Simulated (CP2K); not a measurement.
Input of a CP2K 2026.2 run:

Contents of crn_scf.inp:

```
&GLOBAL
  PROJECT crn_scf
  RUN_TYPE ENERGY_FORCE
  PRINT_LEVEL LOW
&END GLOBAL
&FORCE_EVAL
  METHOD QS
  STRESS_TENSOR ANALYTICAL
  &DFT
    BASIS_SET_FILE_NAME BASIS_MOLOPT
    BASIS_SET_FILE_NAME BASIS_MOLOPT_UZH
    POTENTIAL_FILE_NAME GTH_POTENTIALS
    UKS T
    MULTIPLICITY 1
    &MGRID
      CUTOFF 500
      REL_CUTOFF 60
      NGRIDS 5
    &END MGRID
    &QS
      METHOD GPW
      EPS_DEFAULT 1.0E-9
    &END QS
    &KPOINTS
      SCHEME MONKHORST-PACK 4 8 8
      GAMMA_CENTERED T
      SYMMETRY T
      SYMMETRY_BACKEND SPGLIB
    &END KPOINTS
    &SCF
      SCF_GUESS ATOMIC
      EPS_SCF 1.0E-6
      MAX_SCF 150
      ADDED_MOS 20 20
      CHOLESKY OFF
      EPS_EIGVAL 1.0E-7
      &DIAGONALIZATION ON
        ALGORITHM STANDARD
      &END DIAGONALIZATION
      &MIXING ON
        METHOD PULAY_MIXING
        ALPHA 0.4
        BETA 1.5
        NBUFFER 6
      &END MIXING
      &SMEAR ON
        METHOD FERMI_DIRAC
        ELECTRONIC_TEMPERATURE [K] 580.226
      &END SMEAR
    &END SCF
    &XC
      &XC_FUNCTIONAL PBE
      &END XC_FUNCTIONAL
    &END XC
    &PRINT
      &KPOINTS ON
      &END KPOINTS
      &MULLIKEN ON
      &END MULLIKEN
      &MO ON
        ENERGIES T
        OCCUPATION_NUMBERS T
        &EACH
          QS_SCF 0
        &END EACH
        ADD_LAST NUMERIC
      &END MO
      &E_DENSITY_CUBE ON
        STRIDE 2
      &END E_DENSITY_CUBE
      &V_HARTREE_CUBE ON
        STRIDE 2
      &END V_HARTREE_CUBE
      &ELF_CUBE ON
        STRIDE 2
      &END ELF_CUBE
    &END PRINT
  &END DFT
  &SUBSYS
    &CELL
      ABC 5.2129554600 2.6064777300 2.6064777300
      ALPHA_BETA_GAMMA 90.0000000000 90.0000000000 90.0000000000
      PERIODIC XYZ
    &END CELL
    &COORD
      SCALED
      Cr  0.0000000000 0.0000000000 0.0000000000
      Cr  0.5000000000 0.0000000000 0.0000000000
      N   0.2500000000 0.5000000000 0.5000000000
      N   0.7500000000 0.5000000000 0.5000000000
    &END COORD
    &KIND Cr
      BASIS_SET DZVP-MOLOPT-SR-GTH-q14
      POTENTIAL GTH-PBE-q14
    &END KIND
    &KIND N
      BASIS_SET DZVP-MOLOPT-PBE-GTH-q5
      POTENTIAL GTH-PBE-q5
      POTENTIAL_FILE_NAME POTENTIAL_UZH
    &END KIND
    &PRINT
      &ATOMIC_COORDINATES ON
      &END ATOMIC_COORDINATES
      &CELL ON
      &END CELL
    &END PRINT
  &END SUBSYS
  &PRINT
    &FORCES ON
    &END FORCES
    &STRESS_TENSOR ON
    &END STRESS_TENSOR
  &END PRINT
&END FORCE_EVAL
```

Potentials or basis: GTH_POTENTIALS Cr GTH-PBE-q14; POTENTIAL_UZH N GTH-PBE-q5; DZVP-MOLOPT-SR-GTH, DZVP-MOLOPT-PBE-GTH basis.

Run with:

```sh
$ OMP_NUM_THREADS=1 cp2k.psmp -i crn_scf.inp -o crn_scf.out
```

(1) Predict the pressure.

(2) What does it give for the net moment?

(3) Predict the absolute moment.

Answers

(1) -32.3 GPa.

(2) 0.00 μB per cell.

(3) 0.00 μB per cell.

Caveat: the pressure on the cell as given is tens of GPa; the basis of atomic orbitals isn't converged, which shifts pressures, moduli and gaps.

Cost: the PBE single point behind this (4 atoms in its input) took 60 s of wall time on one thread of Arm Neoverse V2. The host was shared with other jobs, which can slow a run.
